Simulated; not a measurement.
**Structure relaxation of NaBi**

These are results of DFT PBE, scalar-relativistic, plane waves, PAW, not measurements. Cutoff 420 eV, Γ-centred k mesh, Gaussian smearing, no spin polarisation in the final step.

NaBi was placed on the sites of a reported LiPd cell (P-6m2, No. 187), with Na in place of Li, Bi in place of Pd, at a guessed volume.

```
Na Bi
1.0
     3.54202    0.00000    0.00000
    -1.77101    3.06748    0.00000
     0.00000    0.00000    5.31111
Na Bi
1 1
Direct
  0.66667 0.33333 0.00000
  0.00000 0.00000 0.50000
```

Steps on the 18×18×10 mesh (2 atoms). 4 of 5 steps are shown, and the free energy counts from the last. Trial steps that were taken back and renewals of the plane-wave basis can be among the rows.

```json
{"step": "1", "ΔF (meV/atom)": "5.4", "V (Å³/atom)": "28.85", "P (GPa)": "1.06"}
{"step": "2", "ΔF (meV/atom)": "0.5", "V (Å³/atom)": "29.61", "P (GPa)": "0.21"}
{"step": "3", "ΔF (meV/atom)": "0.1", "V (Å³/atom)": "29.81", "P (GPa)": "-0.01"}
{"step": "5", "ΔF (meV/atom)": "0.0", "V (Å³/atom)": "29.81", "P (GPa)": "-0.01"}
```

A final relaxation ran on a 18×18×10 mesh. The relaxed crystal, P-6m2 (No. 187):

Space group P-6m2 (No. 187). a = 3.613 Å, b = 3.613 Å, c = 5.273 Å, α = 90.00°, β = 90.00°, γ = 120.00°
```
atom site symmetry x y z
  Na    1e      -6m2  0.6667  0.3333  0.0000
  Bi    1b      -6m2  0.0000  0.0000  0.5000
```

```yaml
Volume_per_atom: 29.81 Å³
Density: 6.46 g/cm³
Energy_over_the_elements: -0.23 eV/atom
Gap_on_the_18×18×10_mesh: 0 eV (a metal)
```

Energies over the elements count from the elements' standard structures at the same level, with no empirical corrections.

The final run used a 18×18×10 mesh on its 2-atom cell and 0.10 eV smearing. The k mesh leaves about 4 meV/atom of noise in metals. Spin–orbit coupling is left out.

Symmetry constrained the relaxation, so the result can be a saddle point.

Cost: 2 runs of about 2.2 core-minutes in all, on Arm Neoverse V1 (shared hosts).